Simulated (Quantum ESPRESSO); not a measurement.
## SiTe in Quantum ESPRESSO: the effect of functional

The system is SiTe.

```
Si Te
1.0
     3.76795    0.00000    0.00000
     0.00000    3.76795    0.00000
     0.00000    0.00000    3.76795
Si Te
1 1
Direct
  0.00000 0.00000 0.00000
  0.50000 0.50000 0.50000
```

The cell was built by a generator and needn't be a form met in nature.

Alike in all runs:

```yaml
Program: Quantum ESPRESSO 7.5
Task: phonons
Cutoff: 1088 eV
Density_cutoff: 4354 eV
k_mesh: 4 × 4 × 4, shifted
Occupations: fermi-dirac, width 0.05 eV
Spin: no spin polarisation
```

Each run relaxes the cell or the atoms first.

```csv
functional,potentials or basis,relaxed volume (Å³/atom),highest phonon frequency (cm⁻¹)
LDA,PseudoDojo 0.4.1 SR LDA standard,20.69,1
PBE,PseudoDojo 0.4.1 SR PBE standard,21.81,-3
PBEsol,PseudoDojo 0.4.1 SR PBEsol standard,?,?
```

Task: What does the run with functional PBEsol give?

Result: Relaxed volume 20.92 Å³/atom; highest phonon frequency -9 cm⁻¹.

Caveats: all runs use coarse meshes; the mesh is thin for the phonons of a metal; some modes are imaginary; the volume moved by over 15 % at a fixed basis, so the end points are rough.

Wall-clock times: LDA phonon run, 81 s; PBEsol phonon run, 88 s; PBE phonon run, 96 s. They ran on one thread of Arm Neoverse V1. The times give a sense of scale, and aren't a controlled comparison. The hosts were shared with other jobs.
